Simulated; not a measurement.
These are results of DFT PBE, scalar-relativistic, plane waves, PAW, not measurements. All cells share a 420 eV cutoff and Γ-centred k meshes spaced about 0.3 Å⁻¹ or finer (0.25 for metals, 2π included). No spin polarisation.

Temperature and zero-point effects are left out.

Two forms of GeB2C2 were relaxed alike.

1.

```yaml
crystal:
  lattice:
    - [1.37703, 0.79503, 8.76630]
    - [-1.37703, 0.79503, 8.76630]
    - [0.00000, -1.59006, 8.76630]
  atoms:
    - { symbol: Ge, position: [0.00000, 0.00000, 0.00000] }
    - { symbol: B, position: [0.42033, 0.42033, 0.42033] }
    - { symbol: B, position: [0.57967, 0.57967, 0.57967] }
    - { symbol: C, position: [0.24756, 0.24756, 0.24756] }
    - { symbol: C, position: [0.75244, 0.75244, 0.75244] }
```

2.

```yaml
crystal:
  lattice:
    - [2.75064, 0.00000, 0.00000]
    - [-1.37532, 2.38212, 0.00000]
    - [0.00000, 0.00000, 7.25812]
  atoms:
    - { symbol: Ge, position: [0.00000, 0.00000, 0.00000] }
    - { symbol: B, position: [0.66667, 0.33333, 0.35172] }
    - { symbol: B, position: [0.33333, 0.66667, 0.64828] }
    - { symbol: C, position: [0.66667, 0.33333, 0.65624] }
    - { symbol: C, position: [0.33333, 0.66667, 0.34376] }
```

**Question.** Which is lower in energy, and by how much?

**Answer.** They are level within the accuracy (3 meV/atom apart, with cell 2 the lower in these runs). Cell 1 has space group R-3m (No. 166), 11.5 Å³/atom and no gap on its mesh; cell 2 has space group P-3m1 (No. 164), 9.5 Å³/atom and no gap. The shortest distance is 1.59 Å (B–C) in cell 1 and 1.59 Å (B–C) in cell 2. Even the lower one lies +0.46 eV/atom against the reference forms of the elements (uncorrected), so neither is stable at this level. In cell 1, around Ge lie 6 Ge at 2.75 Å, 6 C at 2.76 Å and 6 B at 2.79 Å; B has 3 C at 1.59 Å, 6 B at 2.75 Å and 3 Ge at 2.79 Å; C is surrounded by 3 B at 1.59 Å, 6 C at 2.75 Å and 3 Ge at 2.76 Å. In cell 2, Ge has 6 Ge at 2.75 Å, 6 C at 2.96 Å and 6 B at 3.01 Å; B has 3 C at 1.59 Å, 1 C at 2.21 Å, 9 B at 2.67–2.75 Å and 3 Ge at 3.01 Å; around C lie 3 B at 1.59 Å, 1 B at 2.21 Å, 9 C at 2.75–2.77 Å and 3 Ge at 2.96 Å. Both come from trial cells of a structure search, whose lowest cell (R-3m, 11.3 Å³/atom) lies 185 meV/atom below the lower of the two.

The k mesh leaves some 4 meV/atom of noise in the energy of each metallic cell. No dispersion correction is applied, so the spacing and binding between layers, chains or molecules are poorly described (R-3m, P-3m1), and this can change margins and order among such cells. The zero gap of R-3m may come from the functional, which often closes small gaps, or the cell may be a true semimetal. Cells relaxed within their symmetry can be saddle points. Some types were kept out of the candidates beforehand, so the set may lack a known form.

Timing: 3 of the runs behind this (PBE cell relaxation; inputs of 5 atoms) took 32 s to 2.1 min of wall time each, on one thread of Intel Xeon Platinum 8259CL (Skylake/Cascade Lake). Launch command: `dft run input.yaml --threads 1 --pin off --max-ram 2560MiB --backend cpu --events-out ev --progress --plain --runs-dir out`. The hosts were shared, so the times are rough. The program was a development build.
